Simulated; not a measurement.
NaH (honeycomb monolayer) at its r2SCAN geometry, run in a plane-wave code at 2 levels of theory. All values are calculated for a non-magnetic cell, which may be hypothetical.

The PBE0 input:
```yaml
crystal:
  lattice:
    - [3.7270952301, 0.0, 0.0]
    - [-1.863547615, 3.2277591516, 0.0]
    - [0.0, 0.0, 24.6]
  atoms:
    - { symbol: Na, position: [0.3333333333, 0.6666666667, 0.3333333333] }
    - { symbol: H, position: [0.6666666667, 0.3333333333, 0.3333333333] }
  periodic: [true, true, false]
kpoints:
  mp_grid: { grid: [6, 6, 1] }
  band_path:
    path: [[0.0, 0.0, 0.0], [0.5, 0.0, 0.0], [0.3333333333, 0.3333333333, 0.0]]
    npoints: 1
hamiltonian:
  xc: pbe0
scf:
  occupations: { method: fixed }
  n_extra_bands: 4
output:
  forces: true
  stress: true
  eigenvalues: true
```

Main results, then, where recorded, the levels near the gap in eV from the Fermi energy (columns number the bands from 0), one row a point of the path (Γ, M, K):
```
Crystal: 2 atoms, lattice volume = 295.942 Å³
Symmetry: 12 space group operations
Space group: P-6m2 (ITA 187)
```
```
Basis set: ecut = 420 eV, 5807 PW (Γ)
k-points: 7 of 36 (time reversal used)
SCF 1 stopped early in 2 iterations: F = -1502.400099 eV  dr2 = 2.00e-4
Exchange kernel: α = 0.2500, full range, Wigner–Seitz truncation, v(0) = 16626.0751 eV·Å³, q-mesh 6×6×1
SCF 2 stopped early in 6 iterations: F = -1502.753032 eV  dr2 = 4.29e-7
hybrid outer 1: dexx = +2.032e-3 eV, tail = 5.65e-6 eV
SCF 3 converged in 4 iterations: F = -1502.752969 eV  dr2 = 3.26e-10
hybrid outer 2: dexx = +9.409e-8 eV, tail = 3.03e-9 eV, Δε = 2.91e-3 eV
Free energy (F): -1502.752969 eV
Fermi energy:    -5.648530 eV
--- 2D stress c σ (N/m, compression-positive) ---
       -0.043016       0.000000       0.000000
        0.000000      -0.043016       0.000000
        0.000000       0.000000       0.000000
  P = ½ c Tr σ = -0.0430 N/m
```
```tsv
band_2	band_3	band_4	band_5	band_6	band_7
-24.351	-24.351	-1.871	4.867	5.584	6.089
-24.384	-24.358	-0.229	6.324	8.322	8.567
-24.377	-24.370	0.000	7.161	8.070	9.414
```

With PBE0 the valence top lies at K and the conduction bottom at Γ, 4.87 eV higher; the smallest vertical gap, at M, is 6.55 eV.

Task: In the first input these blocks are replaced (the band path and keys that only write files left aside):
```yaml
hamiltonian:
  xc: r2scan0
```
What comes out?

Result:
```
Basis set: ecut = 500 eV, 7529 PW (Γ)
k-points: 7 of 36 (time reversal used)
SCF 1 stopped early in 2 iterations: F = -1504.762735 eV  dr2 = 8.64e-4
Exchange kernel: α = 0.2500, full range, Wigner–Seitz truncation, v(0) = 16626.0751 eV·Å³, q-mesh 6×6×1
SCF 2 converged in 6 iterations: F = -1504.510735 eV  dr2 = 3.70e-8
hybrid outer 1: dexx = +4.512e-4 eV, tail = 3.70e-6 eV
SCF 3 converged in 2 iterations: F = -1504.510738 eV  dr2 = 1.22e-8
hybrid outer 2: dexx = +3.106e-8 eV, tail = 2.71e-8 eV, Δε = 2.00e-3 eV
Free energy (F): -1504.510738 eV
Fermi energy:    -5.808573 eV
--- 2D stress c σ (N/m, compression-positive) ---
       -0.057369       0.000000       0.000000
        0.000000      -0.057369       0.000000
        0.000000       0.000000       0.000000
  P = ½ c Tr σ = -0.0574 N/m
```
```tsv
band_2	band_3	band_4	band_5	band_6	band_7
-24.887	-24.887	-1.844	5.199	5.897	6.285
-24.920	-24.893	-0.225	6.697	8.718	8.990
-24.913	-24.905	0.000	7.472	8.596	9.838
```
With r2SCAN0 the valence top lies at K and the conduction bottom at Γ, 5.20 eV higher; the smallest vertical gap, at M, is 6.92 eV. The mean stress, -0.1 N/m, is small, and the program warns that its thresholds are loose for a hybrid's stress.

Totals of different functionals can't be compared.

The meshes of the hybrids are coarse, so their gaps aren't converged to the digits shown.

Wall-clock times with 2 atoms in the input: PBE band structure, 4.5 s; r2SCAN relaxation, 11 s; PBE relaxation, 19 s; PBE0 single point, 44 s; r2SCAN0 single point, 68 s. They ran on 4 threads of Arm Neoverse N1. Launch command: `dft run input.yaml --threads 4 --pin off --max-ram 5529MiB --backend cpu --events-out ev --progress --plain --runs-dir out`. This isn't a like-for-like benchmark. The hosts were shared, and the program was a development build.
